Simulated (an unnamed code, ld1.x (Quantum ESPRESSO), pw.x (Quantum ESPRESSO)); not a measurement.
# Equation-of-state test of one TM potential (boron (B))

- Element: boron
- Generator: ld1.x (Quantum ESPRESSO) 7.5
- Type: norm-conserving Troullier–Martins (Kleinman–Bylander form)
- Functional: PBE
- Relativity: scalar-relativistic
- Frozen core: [He]
- Valence charge: 3
- Reference configuration: 2s2 2p1
- Partial waves: 2p (bound): rc 2.60 bohr; 3d channel at 0.05 Ry: rc 2.75 bohr; 2s (bound): rc 1.45 bohr
- Local potential: the s channel
- Core correction: Bessel-smoothed model core inside 1.50 bohr

Atomic tests: cutoffs needed: 21 Ry and 50 Ry (the cutoffs (Ry, on a coarse ladder) from which the occupation-weighted sum of valence levels, in a spherical-Bessel basis at the reference potential, stays within 10 and 1 mRy of its value at 400 Ry); ghost test: no extra level below or beside the all-electron valence levels (p, d, s, f tested) (spherical-Bessel basis up to 400 Ry, 20 bohr box); largest excitation error: +179 meV (all-electron minus pseudo) for 2s1 2p0, out of 7 test configurations.

Crystal test: fcc B in pw.x 7.5, no spin, 18³ k-points, Fermi–Dirac smearing 0.01 Ry, cutoffs 60/240 Ry. The lattice is a test structure that the element need not adopt, and mesh and smearing are coarse.

pw.x input:

```
&control
  calculation='scf', prefix='x', pseudo_dir='./', outdir='./tmp', tstress=.true., disk_io='none'
/
&system
  ibrav=0, nat=1, ntyp=1, ecutwfc=60, ecutrho=240, nbnd=8,
  occupations='smearing', smearing='fd', degauss=0.01
/
&electrons
  conv_thr=1e-09, mixing_beta=0.4, electron_maxstep=70
/
ATOMIC_SPECIES
B 1.0 B.UPF
CELL_PARAMETERS angstrom
  0.00000000 1.43403007 1.43403007
  1.43403007 0.00000000 1.43403007
  1.43403007 1.43403007 0.00000000
ATOMIC_POSITIONS crystal
B 0.0000 0.0000 0.0000
K_POINTS automatic
18 18 18 0 0 0
```

```bash
pw.x < B.scf.in > B.scf.out
```

Task: How does the run end?

Result: It converges; the pressure is -10.18 GPa against -0.40 GPa from all-electron LAPW. The largest radius (2.75 bohr) exceeds half the bond length (1.92 bohr), so the spheres overlap, which is one possible source of error among others. This is a poor potential for the solid. The log shows:

```
Message from routine setup:
     using ibrav=0 with symmetry is DISCOURAGED, use correct ibrav instead
     lattice parameter (alat)  =       3.8324  a.u.
     unit-cell volume          =      39.8017 (a.u.)^3
     number of electrons       =         3.00
     number of Kohn-Sham states=            8
     kinetic-energy cutoff     =      60.0000  Ry
     charge density cutoff     =     240.0000  Ry
     scf convergence threshold =      1.0E-09
     Exchange-correlation= PBE
     number of k points=   195  Fermi-Dirac smearing, width (Ry)=  0.0100
     iteration #  1     ecut=    60.00 Ry     beta= 0.40
     total energy              =      -5.59012117 Ry
     estimated scf accuracy    <       0.00202442 Ry
     iteration #  2     ecut=    60.00 Ry     beta= 0.40
     total energy              =      -5.59034226 Ry
     estimated scf accuracy    <       0.00071970 Ry
     iteration #  3     ecut=    60.00 Ry     beta= 0.40
     total energy              =      -5.59035330 Ry
     estimated scf accuracy    <       0.00000068 Ry
     iteration #  4     ecut=    60.00 Ry     beta= 0.40
     total energy              =      -5.59035351 Ry
     estimated scf accuracy    <       0.00000012 Ry
     iteration #  5     ecut=    60.00 Ry     beta= 0.40
     the Fermi energy is    14.3849 ev
!    total energy              =      -5.59035351 Ry
     estimated scf accuracy    <          2.4E-10 Ry
     smearing contrib. (-TS)   =      -0.00097751 Ry
     The total energy is F=E-TS. E is the sum of the following terms:
     one-electron contribution =       4.24451788 Ry
     hartree contribution      =       0.01634941 Ry
     xc contribution           =      -2.23679042 Ry
     ewald contribution        =      -7.61345288 Ry
     convergence has been achieved in   5 iterations
          total   stress  (Ry/bohr**3)                   (kbar)     P=     -101.85
     Message from routine punch:
     Nothing written, as per user request (disk_io='none')
```

One of the runs behind this took 0.7 s (wall time) on one thread (processor not recorded).
